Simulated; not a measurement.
**CeSiO4 (zircon structure)**

Level of theory: DFT, r²SCAN, scalar-relativistic, no spin polarisation; plane waves to 500 eV with PAW datasets, 4×4×4 k-mesh, Gaussian smearing of 0.05 eV; PAW files: the program's generated set soft_2.

```
Si Ce O
1.0
    -3.49710    3.49710    3.11773
     3.49710   -3.49710    3.11773
     3.49710    3.49710   -3.11773
Si Ce O
2 2 8
Cartesian
  0.0000 0.0000 3.1177
  3.4971 0.0000 1.5589
  0.0000 3.4971 1.5589
  0.0000 0.0000 0.0000
  3.4971 2.2469 -1.0499
  3.4971 1.2502 2.6088
  3.4971 -1.2502 2.6088
  0.0000 1.2502 2.0678
  1.2502 0.0000 4.1676
  4.7473 0.0000 0.5090
  2.2469 0.0000 0.5090
  2.2469 3.4971 1.0499
```

The start was a prototype's sites filled with these elements; the Crystallography Open Database holds the compound in this structure.

The run above is the reference. The same cell was run again with other input settings; several of them aren't fit for production, so the rows show the settings' effect and aren't properties of the material.

```tsv
keys changed	outcome	ΔE (meV/atom)	P (GPa)	gap on the mesh (eV)	cell moment (μB)	largest force component (eV/Å)	SCF iterations	rough core-seconds	new warnings
none (reference)	converged	0.0	0.0	1.85	–	0.003	–	–	–
crystal.symmetry: {"detect": false}; total_charge: 1	converged	–	4.9	metal	–	0.040	15	170	–
scf.n_extra_bands: 32; hamiltonian.hubbard: {"sites": [{"species": "Ce", "l": "f", "u_eff": 8.0}], "double_counting": "fll"}	converged	–	-0.2	2.62	–	0.036	11	29	–
hamiltonian.pseudopotentials: {"kind": "paw", "source": "jth"}	converged	–	0.9	1.79	–	0.212	12	50	cutoff below recommended; radial quadrature taken
basis.ecutrho_ratio: 4 → 9; basis.ecutwfc: 500 → "350 eV"; kpoints.mp_grid.grid: [4, 4, 4] → [3, 3, 3]	converged	52.5	0.1	1.88	–	0.011	12	25	cutoff below recommended
scf.occupations.method: "gaussian" → "methfessel_paxton"; scf.occupations.width: 0.05 → 0.01	converged	0.0	0.0	1.85	–	0.003	14	40	–
scf.algorithm: "direct_min"	converged	0.0	0.0	1.85	–	0.003	11	80	–
```

These changes also left energy (to 0.1 meV/atom), pressure, gap, moment and forces as in the reference: scf.mixing.preconditioner: "resta".

ΔE is the energy with the smearing extrapolated to zero. It is left out where the change alters the Hamiltonian or the spin treatment. The varied runs start from atomic densities (corrected by the program's trained start where that serves), with the default search for lower states unless a row changes it.

Question: What happens with these changes: crystal.symmetry: {"detect": false}; total_charge: -1?

Answer: outcome converged, P (GPa) 0.5, gap on the mesh (eV) metal, largest force component (eV/Å) 0.564, SCF iterations 13, rough core-seconds 170.

Question: What happens with these changes: kpoints.mp_grid.grid: [4, 4, 4] → [1, 1, 1]?

Answer: outcome converged, ΔE (meV/atom) 164.1, P (GPa) 2.8, gap on the mesh (eV) 2.02, largest force component (eV/Å) 0.209, SCF iterations 11, rough core-seconds 10.

Changing scf.algorithm only steers the path to self-consistency, so the energy stays within 0.5 meV/atom.

Changing scf.mixing.preconditioner only steers the path to self-consistency, so the energy stays within 0.5 meV/atom.

Other pseudopotential files need their own cutoff; where it is too low, pressure and moments show the cutoff and not the files.

Of the reference: For elements this heavy, spin–orbit coupling would shift levels and gaps; it isn't included here.

Hardware used for the timed runs behind this: 4 threads of Arm Neoverse V1. The hosts were shared, and the program was a development build.
